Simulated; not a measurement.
Computed with an electronic-structure code, DFT PBE, scalar-relativistic, plane waves, PAW. Settings: cutoff 420 eV, Γ-centred meshes spaced at most about 0.3 Å⁻¹, and about 0.25 Å⁻¹ or finer for metals (2π included), Gaussian smearing. No spin polarisation.

All energies are static (0 K, no zero-point motion).

Compare these two cells of Be2Cd4Te, each relaxed at this level.

A.

```yaml
crystal:
  lattice:
    - [4.15502, 0.00000, 0.00000]
    - [0.32598, 4.67058, 0.00000]
    - [1.76470, 1.07145, 7.87563]
  atoms:
    - { symbol: Be, position: [0.28385, 0.41730, 0.45974] }
    - { symbol: Be, position: [0.71615, 0.58269, 0.54026] }
    - { symbol: Cd, position: [0.63385, 0.05835, 0.67010] }
    - { symbol: Cd, position: [0.10661, 0.56444, 0.74740] }
    - { symbol: Cd, position: [0.36615, 0.94165, 0.32990] }
    - { symbol: Cd, position: [0.89339, 0.43556, 0.25260] }
    - { symbol: Te, position: [0.00000, 0.00000, 0.00000] }
```

B.

```yaml
crystal:
  lattice:
    - [4.31567, 0.00000, 0.00000]
    - [-2.15784, 3.73748, 0.00000]
    - [0.00000, 0.00000, 10.57807]
  atoms:
    - { symbol: Be, position: [0.66667, 0.33333, 0.59781] }
    - { symbol: Be, position: [0.66667, 0.33333, 0.40219] }
    - { symbol: Cd, position: [0.00000, 0.00000, 0.35901] }
    - { symbol: Cd, position: [0.00000, 0.00000, 0.64099] }
    - { symbol: Cd, position: [0.66667, 0.33333, 0.83092] }
    - { symbol: Cd, position: [0.66667, 0.33333, 0.16908] }
    - { symbol: Te, position: [0.00000, 0.00000, 0.00000] }
```

Question: Which form is favoured at zero pressure, and by what margin per atom?

Answer: A is lower, by 124 meV/atom. A has space group P-1 (No. 2), 21.8 Å³/atom and no gap on its mesh; B has space group P-6m2 (No. 187), 24.4 Å³/atom and no gap. Counting Be or Cd atoms around Te (for each partner element, those within 1.25 times its shortest distance or 1.15 times the sum of covalent radii, where it is the nearest in units of that sum or under 1.3; a plus sign parts groups by distance over the sum of covalent radii), A has Te 8 and B has Te 6+2. The denser one is the lower, and pressure would at first widen the difference. Even the lower one lies +0.18 eV/atom against the reference forms of the elements (uncorrected), so neither is stable at this level. Origin: A, invented, then shaken at random and relaxed again; B, invented.

These runs have no spin–orbit coupling, which can matter for Te. Cells relaxed within their symmetry can be saddle points.
